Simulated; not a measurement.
**A sheet of SnS under strain**

A free-standing layer, 4 atoms in a cell of 4.382 × 4.052 Å at 90° (puckered type), 2.95 Å between its outer nuclei, built from a prototype, its stability not tested in these runs. The program: PBE+D3(BJ), PAW, 420 eV, 6×8×1 mesh. It is strained by x per cent equally along both axes, atoms relaxed; y is the tensile stress along x per length. The small cell can't ripple, as a free sheet would under compression.

```
x (%) y (N/m)
 -4.0    -0.45
 -2.0    -0.16
  0.0    -0.01
  2.0     0.92
  4.0     1.55
  7.0        ?
```

Question: Fit y = c1 x + c2 x² to the other rows, give the stiffness, and predict the missing row.

Answer: Least squares on the rows shown. y = 0.2540 x + 0.03794 x². The stiffness C11 + C12 is 100 c1 = 25 N/m. With a term in x³ added, the coefficient of x becomes 0.2767, 9 % more, which shows how far this figure hangs on the form. At x = 7.0 the fit asked for gives 3.64 N/m. The run gave 1.87 N/m, so the fit is 1.77 N/m too high, 76 % of the span of the series, against an rms of 0.15 N/m on the fitted rows. The row lies outside the fitted range. With a term in x³ added, a fit to the same known rows predicts 3.22 N/m, which recovers part of the miss; the known rows don't hold the rest. The parabola turns at x = -3.3, between the two outer rows, which can neither show nor exclude a turn there.

Cost: 6 runs of about 5.4 core-minutes in all, on AMD EPYC 9R45 (Zen 5) (shared hosts).